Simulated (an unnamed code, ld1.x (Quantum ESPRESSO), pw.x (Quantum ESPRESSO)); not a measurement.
Equation-of-state test of one TM potential (Ag (Z = 47))

* Element: silver (Ag)
* Generator: ld1.x (Quantum ESPRESSO) 7.5
* Type: norm-conserving Troullier–Martins (Kleinman–Bylander form)
* Functional: PBE
* Relativity: scalar-relativistic
* Frozen core: [Kr]
* Valence charge: 11
* Reference configuration: 4d10 5s1 5p0
* Partial waves: 5p (bound, empty): rc 2.75 bohr; 4d (bound): rc 1.70 bohr; 4f channel at 0.1 Ry: rc 2.90 bohr; 5s (bound): rc 2.00 bohr
* Local potential: the s channel
* Core correction: Bessel-smoothed model core inside 1.15 bohr

Crystal test: diamond Ag in pw.x 7.5, no spin, 8³ k-points, Fermi–Dirac smearing 0.01 Ry, cutoffs 120/480 Ry. The reference is all-electron LAPW (unnamed code) with the same functional, mesh and smearing; V0 and B0 come from Birch–Murnaghan fits to the pressures at five volumes. Errors are pseudo minus all-electron; Δ is the rms difference of the E(V) curves that follow from these fits, minima aligned, over ±6 % about the mean V0. Mesh and smearing are coarse, so the numbers serve the comparison and aren't converged zero-temperature values; the lattice is a test structure that the element need not adopt.

```tsv
V (Å³/atom)	P all-electron (GPa)	P pseudo (GPa)
28.561	1.75	2.61
29.312	0.79	1.56
30.064	-0.02	0.68
30.816	-0.71	-0.08
31.567	-1.30	-0.73
```

All-electron: a0 = 6.217 Å (V0 = 30.04 Å³/atom), B0 = 30.1 GPa.

Pseudopotential: mean pressure error (GPa): +0.70; a0 (Å): 6.264; a0 error (%): +0.75; B0 error (%): -3.1; Δ (meV/atom): 4.4. The largest radius (2.90 bohr) exceeds half the bond length (2.54 bohr), so the spheres overlap, which is one possible source of error among others. This is a poor potential for the solid.

Question: At the middle volume, how do free energy and pressure move when the wave cutoff is lowered (ecutrho kept at four times it)?

Answer:

```tsv
cutoff (Ry)	shift of F (meV/atom)	shift of P (GPa)
54	+705.3	-27.52
72	+20.5	-0.28
96	+10.1	-0.17
```

The run at the middle volume (29 k-points, 7 iterations) took about 67 s on one core of a shared host (Neoverse-V1, 32 threads, 247 GiB, load 14).
